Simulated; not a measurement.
Two states of LiTiO2

```yaml
crystal:
  lattice:
    - [2.05808, 6.17425, -4.39446]
    - [4.11616, 0.00000, 0.00000]
    - [-2.05808, 2.05808, 4.39446]
  atoms:
    - { symbol: Ti, position: [0.00000, 0.00000, 0.00000] }
    - { symbol: Ti, position: [0.50000, 0.00000, 0.50000] }
    - { symbol: Ti, position: [0.12500, 0.25000, 0.62500] }
    - { symbol: Ti, position: [0.62500, 0.25000, 0.12500] }
    - { symbol: Li, position: [0.25000, 0.50000, 0.25000] }
    - { symbol: Li, position: [0.75000, 0.50000, 0.75000] }
    - { symbol: Li, position: [0.37500, 0.75000, 0.87500] }
    - { symbol: Li, position: [0.87500, 0.75000, 0.37500] }
    - { symbol: O, position: [0.37500, 0.25000, 0.87500] }
    - { symbol: O, position: [0.87500, 0.25000, 0.37500] }
    - { symbol: O, position: [0.00000, 0.50000, 0.00000] }
    - { symbol: O, position: [0.50000, 0.50000, 0.50000] }
    - { symbol: O, position: [0.25000, 0.00000, 0.25000] }
    - { symbol: O, position: [0.75000, 0.00000, 0.75000] }
    - { symbol: O, position: [0.12500, 0.75000, 0.62500] }
    - { symbol: O, position: [0.62500, 0.75000, 0.12500] }
```

Level: PBE, with U_eff = 2.96 eV on Ti d (all-electron-ortho-atomic projectors); 420 eV; 5×5×5 Γ-centred mesh; gaussian occupations (width 0.1608 eV); the program, fixed geometry.

State A: Ti1 up, Ti2 down, Ti3 up, Ti4 down (collinear spin). State B: Ti1 up, Ti2 down, Ti3 down, Ti4 up (collinear spin).

Which state is lower, and how do they differ?

State B is lower by 1.3 meV an atom at zero smearing.

| state | free energy (meV/atom) | largest moment in a small sphere (μB) | net moment (μB/cell) | gap on mesh (eV) | pressure (GPa) | largest force (eV/Å) |
| --- | --- | --- | --- | --- | --- | --- |
| A | 1.3 | 0.68 | 0.00 | 0.70 | -0.3 | 0.80 |
| B | 0.0 | 0.66 | 0.00 | 0.74 | -0.4 | 0.79 |

Origin: a known structure type with other elements, at an estimated volume, so it need not be a known compound. Caveats: an odd or shifted mesh can miss the band edges, so this level's true gap may be smaller; wide smearing.

Of two timed runs behind this (inputs of 16 atoms), the shorter took 3.7 min of wall time and the longer 4 min, on 2 threads (processor not recorded). The program was a development build.
